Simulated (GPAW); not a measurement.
# CuO (P4_2/mmc) in GPAW: settings compared, part 2 of 2

GPAW 26.7.0. Earlier steps stand in the parts before.

## (4) Single point, r2SCAN+U

Contents of run.py:

```python
from ase.dft.bandgap import bandgap
from ase.io import read, write
from ase.units import GPa
from gpaw import GPAW, PW

atoms = read('POSCAR')

calc = GPAW(mode=PW(800),
            xc='MGGA_X_R2SCAN+MGGA_C_R2SCAN',
            kpts={'size': (6, 6, 5), 'gamma': True},
            occupations={'name': 'fermi-dirac', 'width': 0.05},
            setups={'Cu': ':d,2.0'},
            nbands=33,
            convergence={'density': 1e-05, 'energy': 1e-05},
            maxiter=150,
            txt='gpaw.txt')
atoms.calc = calc
energy = atoms.get_potential_energy()
forces = atoms.get_forces()
stress = atoms.get_stress()
calc.write('gs.gpw')
write('result.traj', atoms)
print(f'Energy: {energy:.6f} eV')
print('Forces (eV/A):')
print(forces.round(4))
print('Stress (GPa):', (stress / GPa).round(3))
print('Fermi level:', round(calc.get_fermi_level(), 4), 'eV')
print(f'Gap: {bandgap(calc)[0]:.4f} eV, direct: {bandgap(calc, direct=True)[0]:.4f} eV')
```

Contents of POSCAR:

```
CuO
1.0
    3.4220509700      0.0000000000      0.0000000000
    0.0000000000      3.4220509700      0.0000000000
    0.0000000000      0.0000000000      4.2604614800
Cu O
2 2
Direct
    0.0000000000      0.5000000000      0.0000000000
    0.5000000000      0.0000000000      0.5000000000
    0.0000000000      0.0000000000      0.2500000000
    0.0000000000      0.0000000000      0.7500000000
```

The run is started by

```
> OMP_NUM_THREADS=1 python run.py
```

Results (log left out):

* Free energy: -32.5886 eV
* Pressure: -6.2 GPa
* Band gap on the k mesh: none (metal or under the smearing width)

Stress tensor (GPa, compression positive):
```
-18.42   0.00   0.00
  0.00 -18.42   0.00
  0.00   0.00  18.25
```

Levels at points of the mesh, in eV from the Fermi level:
| k point | band 15 | band 16 | band 17 | band 18 | band 19 | band 20 |
| --- | --- | --- | --- | --- | --- | --- |
| (0.00, 0.00, 0.00) | -1.58 | 0.54 | 0.72 | 0.73 | 0.73 | 6.71 |
| (0.00, 0.50, 0.00) | -2.12 | -2.03 | 0.64 | 1.08 | 4.16 | 4.64 |
| (0.50, 0.00, 0.00) | -2.12 | -2.03 | 0.64 | 1.08 | 4.16 | 4.64 |
| (0.50, 0.50, 0.00) | -1.82 | -1.82 | -1.81 | 1.22 | 1.46 | 8.64 |

Caveat: with this Cu data set, volumes or pressures lay over 1.5 % or 2 GPa off other programs in two to four cells of ten; the PAW data sets were made with another functional, which shifts forces and pressure a little; the run has no spin polarisation; U without spin polarisation on a metal has little footing.

## (5) Single point, r2SCAN+U

run.py: that of step 4 with these lines changed.

```diff
@@ -11,3 +11,3 @@
             occupations={'name': 'fermi-dirac', 'width': 0.05},
-            setups={'Cu': ':d,2.0'},
+            setups={'Cu': ':d,3.0'},
             nbands=33,
```

POSCAR is that of step 4.

Potentials or basis: GPAW PAW data sets (gpaw-data 1.2.1), pw.

The run is started by

```
> OMP_NUM_THREADS=1 python run.py
```

gpaw.txt:

```text
__  _  _
 | _ |_)|_||  |
 |__||  | ||/\| - 26.7.0

Input parameters:
  mode=PW(ecut=800.0),
  convergence={'density': 1e-05, 'energy': 1e-05},
  kpts=MonkhorstPack(size=(6, 6, 5), gamma=True),
  maxiter=150,
  nbands=33,
  occupations=Occupations(name='fermi-dirac', width=0.05),
  setups={'Cu': ':d,3.0'},
  xc=XC(name='MGGA_X_R2SCAN+MGGA_C_R2SCAN')

Diagonalizing LCAO Hamiltonian
Converting LCAO to pw mode
   .-------.
  /|       |
 * |       |
 O |       |
 | |       |
 | .-Cu----.
 OCu      /
 *-------*

Atoms  # Å, Bohr magnetons
|   | symbol |        x |        y |        z |    initial magnetic moments |
|---|--------|----------|----------|----------|-----------------------------|
| 0 |     Cu | 0.000000 | 1.711025 | 0.000000 | ( 0.0000,  0.0000,  0.0000) |
| 1 |     Cu | 1.711025 | 0.000000 | 2.130231 | ( 0.0000,  0.0000,  0.0000) |
| 2 |      O | 0.000000 | 0.000000 | 1.065115 | ( 0.0000,  0.0000,  0.0000) |
| 3 |      O | 0.000000 | 0.000000 | 3.195346 | ( 0.0000,  0.0000,  0.0000) |
[... 173 lines left out ...]
Converged in 14 steps
Energy contributions relative to reference atoms: (reference = -94124.608285)

Energy contributions:
  Kinetic:          36.425284
  Coulomb:         -37.471901
  Zero:              0.371794
  External:          0.000000
  Xc:              -31.754299
  Entropy:          -0.016386
  Spinorbit:         0.000000
  ----------------------------
  Free energy:     -32.445509
  Extrapolated:    -32.437315

dipole moment: (-26.534459, -26.534457, -9.006048)  # |e|*Ang

Fermi level: 4.232
Eigenvalues  # (at kpt = [0.000, 0.000, 0.000])
| band index |      eig [eV] | occ [0-2] |
|------------|---------------|-----------|
|          0 |       -16.794 |     2.000 |
|        ... |               |           |
|          7 |         0.356 |     2.000 |
|          8 |         0.841 |     2.000 |
|          9 |         1.005 |     2.000 |
|         10 |         1.134 |     2.000 |
|         11 |         1.304 |     2.000 |
|         12 |         1.320 |     2.000 |
[... 8 lines left out ...]
|         21 |        14.244 |     0.000 |
|         22 |        16.310 |     0.000 |
|        ... |               |           |
|         32 |        28.815 |     0.000 |

No gap
No difference between direct/indirect transitions

Forces  # eV/Ang
|       x |       y |        z |
|---------|---------|----------|
| 0.00000 | 0.00000 |  0.00000 |  # Cu   0
| 0.00000 | 0.00000 |  0.00000 |  # Cu   1
| 0.00000 | 0.00000 |  0.00000 |  # O    2
| 0.00000 | 0.00000 | -0.00000 |  # O    3

Stress tensor  # eV/Ang^3
|        x |        y |         z |
|----------|----------|-----------|
| 0.112059 | 0.000000 |  0.000000 |
| 0.000000 | 0.112058 |  0.000000 |
| 0.000000 | 0.000000 | -0.110813 |

# Writing to gs.gpw (mode='')
```

Results:

```
Free energy            : -32.4455 eV
Pressure               : -6.1 GPa
Band gap on the k mesh : none (metal or under the smearing width)
```

Caveat: with this Cu data set, volumes or pressures lay over 1.5 % or 2 GPa off other programs in two to four cells of ten; the PAW data sets were made with another functional, which shifts forces and pressure a little; the run has no spin polarisation; U without spin polarisation on a metal has little footing.

## (6) Single point, r2SCAN+U

run.py: that of step 5 with these lines changed.

```diff
@@ -11,3 +11,3 @@
             occupations={'name': 'fermi-dirac', 'width': 0.05},
-            setups={'Cu': ':d,3.0'},
+            setups={'Cu': ':d,4.0'},
             nbands=33,
```

POSCAR is that of step 5.

Potentials or basis: GPAW PAW data sets (gpaw-data 1.2.1), pw.

The run is started by

```
> OMP_NUM_THREADS=1 python run.py
```

gpaw.txt:

```text
__  _  _
 | _ |_)|_||  |
 |__||  | ||/\| - 26.7.0

Input parameters:
  mode=PW(ecut=800.0),
  convergence={'density': 1e-05, 'energy': 1e-05},
  kpts=MonkhorstPack(size=(6, 6, 5), gamma=True),
  maxiter=150,
  nbands=33,
  occupations=Occupations(name='fermi-dirac', width=0.05),
  setups={'Cu': ':d,4.0'},
  xc=XC(name='MGGA_X_R2SCAN+MGGA_C_R2SCAN')

Diagonalizing LCAO Hamiltonian
Converting LCAO to pw mode
   .-------.
  /|       |
 * |       |
 O |       |
 | |       |
 | .-Cu----.
 OCu      /
 *-------*

Atoms  # Å, Bohr magnetons
|   | symbol |        x |        y |        z |    initial magnetic moments |
|---|--------|----------|----------|----------|-----------------------------|
| 0 |     Cu | 0.000000 | 1.711025 | 0.000000 | ( 0.0000,  0.0000,  0.0000) |
| 1 |     Cu | 1.711025 | 0.000000 | 2.130231 | ( 0.0000,  0.0000,  0.0000) |
| 2 |      O | 0.000000 | 0.000000 | 1.065115 | ( 0.0000,  0.0000,  0.0000) |
| 3 |      O | 0.000000 | 0.000000 | 3.195346 | ( 0.0000,  0.0000,  0.0000) |

Unit cell  # Å
| periodic |        x |        y |        z |  lengths |    angles |
|----------|----------|----------|----------|----------|-----------|
|      yes | 3.422051 | 0.000000 | 0.000000 | 3.422051 | 90.000000 |
|      yes | 0.000000 | 3.422051 | 0.000000 | 3.422051 | 90.000000 |
|      yes | 0.000000 | 0.000000 | 4.260461 | 4.260461 | 90.000000 |

Number of symmetries: 8
Symmetry operations  # r_c * U_cc + t_c -> r_c
|   | kind |            matrix            |
|---|------|------------------------------|
| 0 |  E   |  1, 0, 0,  0, 1, 0,  0, 0, 1 |
| 1 |  σ   |  1, 0, 0,  0, 1, 0,  0, 0,-1 |
| 2 |  σ   |  1, 0, 0,  0,-1, 0,  0, 0, 1 |
| 3 |  C2  |  1, 0, 0,  0,-1, 0,  0, 0,-1 |
| 4 |  σ   | -1, 0, 0,  0, 1, 0,  0, 0, 1 |
| 5 |  C2  | -1, 0, 0,  0, 1, 0,  0, 0,-1 |
| 6 |  C2  | -1, 0, 0,  0,-1, 0,  0, 0, 1 |
| 7 |  i   | -1, 0, 0,  0,-1, 0,  0, 0,-1 |

BZ-sampling:
  Number of BZ points: 180
  Number of IBZ points: 48

  Monkhorst-Pack size: [6, 6, 5]
  Monkhorst-Pack shift: [0.08333333333333333, 0.08333333333333333, 0.0]

K-points  # in reciprocal-cell coordinates
|     |                                coordinates |     weight |
|-----|--------------------------------------------|------------|
|   0 | (  0.00000000,   0.00000000,   0.00000000) | 0.00555556 |
|   1 | (  0.00000000,   0.00000000,   0.20000000) | 0.01111111 |
|   2 | (  0.00000000,   0.00000000,   0.40000000) | 0.01111111 |
|   3 | (  0.00000000,   0.16666667,   0.00000000) | 0.01111111 |
|   4 | (  0.00000000,   0.16666667,   0.20000000) | 0.02222222 |
|   5 | (  0.00000000,   0.16666667,   0.40000000) | 0.02222222 |
|   6 | (  0.00000000,   0.33333333,   0.00000000) | 0.01111111 |
|   7 | (  0.00000000,   0.33333333,   0.20000000) | 0.02222222 |
[... 76 lines left out ...]
    |    p |        |      18.182 |    0.598 |
    |    d |        |       0.000 |    0.619 |

    Using partial waves for O as LCAO basis

Reference energy: -94124.608285  # eV

eigensolver:
  PPCG
  Converge bands: occupied
  niter=2

density mixing:
  MSR1-Mixer
  Pratt-step length: 0.05
  Maximum mixing coefficient: 0.75
  Old densities: 10
  SVD Regularization: 0.005
  Good broyden scale: 1.0
  Trust region scale: 1.0
  Backstep threshold: 4.0
  History deletion threshold: 6.0
  Fourier metric: weight=20.0, sigma=0.015

occupation numbers:
  Fermi-Dirac:
    width: 0.0500  # eV

poisson solver:
  ecut: 6400.0  # eV

xc functional:
  name: MGGA_X_R2SCAN+MGGA_C_R2SCAN with 2 nearest neighbor stencil

convergence criteria:
- Maximum integral of absolute [dens]ity change: 1e-05 electrons / valence electron
- Maximum [total energy] change in last 3 cyles: 1e-05 eV / valence electron
- Maximum integral of absolute [eigenst]ate change: 4e-08 eV^2 / valence electron
maximum number of iterations: 150

SCF iterations
|iter     | |      energy | eigst |  dens |
|---------|-|-------------|-------|-------|
|iter:   1| |  -41.359531 | -0.01 |       |
|iter:   2| |  -33.664697 | -1.03 | -0.94 |
|iter:   3| |  -32.179358 | -1.59 | -1.03 |
|iter:   4| |  -32.257039 | -2.42 | -1.50 |
|iter:   5| |  -32.308598 | -2.70 | -1.61 |
|iter:   6| |  -32.325164 | -3.19 | -1.98 |
|iter:   7| |  -32.321274 | -3.91 | -2.26 |
|iter:   8| |  -32.321965 | -4.72 | -2.87 |
|iter:   9| |  -32.321318 | -5.04 | -2.80 |
|iter:  10| |  -32.321368 | -5.85 | -3.41 |
|iter:  11| |  -32.321369c| -6.80 | -4.07 |
|iter:  12| |  -32.321369c| -8.23c| -4.56 |
|iter:  13| |  -32.321369c| -8.41c| -5.26c|

Converged in 13 steps
Energy contributions relative to reference atoms: (reference = -94124.608285)

Energy contributions:
  Kinetic:          44.738144
  Coulomb:         -44.601077
  Zero:              0.342062
  External:          0.000000
  Xc:              -32.792420
  Entropy:          -0.016159
  Spinorbit:         0.000000
  ----------------------------
  Free energy:     -32.329449
  Extrapolated:    -32.321369

dipole moment: (-26.505402, -26.505404, -8.968697)  # |e|*Ang

Fermi level: 4.147
Eigenvalues  # (at kpt = [0.000, 0.000, 0.000])
| band index |      eig [eV] | occ [0-2] |
|------------|---------------|-----------|
|          0 |       -16.822 |     2.000 |
|        ... |               |           |
|          7 |         0.188 |     2.000 |
|          8 |         0.582 |     2.000 |
|          9 |         0.727 |     2.000 |
|         10 |         0.852 |     2.000 |
|         11 |         1.021 |     2.000 |
|         12 |         1.053 |     2.000 |
[... 8 lines left out ...]
|         21 |        14.199 |     0.000 |
|         22 |        16.333 |     0.000 |
|        ... |               |           |
|         32 |        28.773 |     0.000 |

No gap
No difference between direct/indirect transitions

Forces  # eV/Ang
|       x |       y |        z |
|---------|---------|----------|
| 0.00000 | 0.00000 |  0.00000 |  # Cu   0
| 0.00000 | 0.00000 |  0.00000 |  # Cu   1
| 0.00000 | 0.00000 |  0.00002 |  # O    2
| 0.00000 | 0.00000 | -0.00002 |  # O    3

Stress tensor  # eV/Ang^3
|        x |        y |         z |
|----------|----------|-----------|
| 0.108877 | 0.000000 |  0.000000 |
| 0.000000 | 0.108879 |  0.000000 |
| 0.000000 | 0.000000 | -0.107358 |

# Writing to gs.gpw (mode='')
```

What came out:

```
Free energy            : -32.3294 eV
Pressure               : -5.9 GPa
Band gap on the k mesh : none (metal or under the smearing width)
```

Stress tensor (GPa, compression positive):
```
-17.44   0.00   0.00
  0.00 -17.44   0.00
  0.00   0.00  17.20
```

Caveat: with this Cu data set, volumes or pressures lay over 1.5 % or 2 GPa off other programs in two to four cells of ten; the PAW data sets were made with another functional, which shifts forces and pressure a little; the run has no spin polarisation; U without spin polarisation on a metal has little footing.

## (7) Overview

```tsv
level	U	gap on the mesh (eV)	pressure (GPa)
r2SCAN	-	none	-6.5
r2SCAN+U	Cu d U = 1 eV	none	-6.3
r2SCAN+U	Cu d U = 2 eV	none	-6.2
r2SCAN+U	Cu d U = 3 eV	none	-6.1
r2SCAN+U	Cu d U = 4 eV	none	-5.9
```

Alike in all rows: task single point; potentials or basis GPAW PAW data sets (gpaw-data 1.2.1), pw; no spin polarisation; cell as given; k mesh 6 × 6 × 5; cutoff (eV) 800; smearing fermi-dirac 0.05 eV.

Every run on the cell as given and a fine mesh finds a metal. The pressure there spans -6.5 GPa (r2SCAN) to -5.9 GPa (r2SCAN+U); a positive pressure means that this level wants a larger cell, a negative one a smaller.

Caveats: with this Cu data set, volumes or pressures lay over 1.5 % or 2 GPa off other programs in two to four cells of ten; the PAW data sets were made with another functional, which shifts forces and pressure a little; the run has no spin polarisation; U without spin polarisation on a metal has little footing (some runs); semilocal functionals often make such compounds metallic where correlation or magnetic order opens a gap, which also shifts bond lengths (some runs).

Total energies depend on the potentials used, so only differences within one code and one set of settings carry meaning.
